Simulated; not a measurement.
All numbers below come from DFT PBE, scalar-relativistic, plane waves, PAW. Settings: cutoff 420 eV, Γ-centred meshes spaced at most about 0.3 Å⁻¹, and about 0.25 Å⁻¹ or finer for metals (2π included), Gaussian smearing. No spin polarisation.

Each guess is relaxed in cell and atoms at zero pressure, on a coarse mesh first where it starts far from rest and then on a converged one. The steps can't lower the symmetry of the start, but it can rise. Energies are static (0 K, no zero-point motion).

Two unrelaxed guesses for Cd2HgSe3:

A.

```cif
data_structure
_symmetry_space_group_name_H-M 'C2'
_symmetry_Int_Tables_number 5
_cell_length_a 7.5371
_cell_length_b 4.3516
_cell_length_c 9.7446
_cell_angle_alpha 90.000
_cell_angle_beta 90.000
_cell_angle_gamma 90.000
_cell_volume 319.60
loop_
_atom_site_label
_atom_site_type_symbol
_atom_site_symmetry_multiplicity
_atom_site_Wyckoff_symbol
_atom_site_fract_x
_atom_site_fract_y
_atom_site_fract_z
_atom_site_occupancy
Cd1 Cd 4 c 0.13906 0.86094 0.33333 1
Hg1 Hg 2 a 0.50000 0.77813 0.00000 1
Se1 Se 4 c 0.25298 0.74703 0.83333 1
Se2 Se 2 b 0.50000 0.00595 0.50000 1
```

B.

```cif
data_structure
_symmetry_space_group_name_H-M 'P3m1'
_symmetry_Int_Tables_number 156
_cell_length_a 4.2234
_cell_length_b 4.2234
_cell_length_c 10.3451
_cell_angle_alpha 90.000
_cell_angle_beta 90.000
_cell_angle_gamma 120.000
_cell_volume 159.80
loop_
_atom_site_label
_atom_site_type_symbol
_atom_site_symmetry_multiplicity
_atom_site_Wyckoff_symbol
_atom_site_fract_x
_atom_site_fract_y
_atom_site_fract_z
_atom_site_occupancy
Cd1 Cd 1 b 0.33333 0.66667 0.66667 1
Cd2 Cd 1 c 0.66667 0.33333 0.33333 1
Hg1 Hg 1 a 0.00000 0.00000 0.00000 1
Se1 Se 1 b 0.33333 0.66667 0.91667 1
Se2 Se 1 c 0.66667 0.33333 0.58333 1
Se3 Se 1 a 0.00000 0.00000 0.25000 1
```

Question: Do they relax into the same structure? If not, which is lower?

Answer: No. B ends lower, by 73 meV/atom. A: C2 at 26.6 Å³/atom → C2 at 27.2 Å³/atom; B: P3m1 at 26.6 Å³/atom → P3m1 at 30.0 Å³/atom. Counting Se atoms around Cd and Hg (those within 1.25 times the shortest such distance or 1.15 times the sum of covalent radii, 1.27 where that leaves under three), the end of A has Cd 4, Hg 2 and the end of B has Cd 4, Hg 4. End of A. Conventional cell: a = 7.613 Å, b = 4.288 Å, c = 10.049 Å, β = 95.8°. Cd is surrounded by 4 Se at 2.68–2.80 Å; Hg is surrounded by 2 Se at 2.52 Å; Se on a site of symmetry 1 is surrounded by 1 Hg at 2.52 Å and 2 Cd at 2.69–2.74 Å; 1 more site not described. End of B. Conventional cell: a = 4.399 Å, c = 10.758 Å. Around Cd on its first site lie 4 Se at 2.69 Å; Hg is surrounded by 4 Se at 2.70–2.71 Å; Se on its first site is surrounded by 4 Cd at 2.69 Å; 3 more sites not described.

Ends held by symmetry can be saddle points. Spin–orbit coupling, which can matter for Hg, is left out.
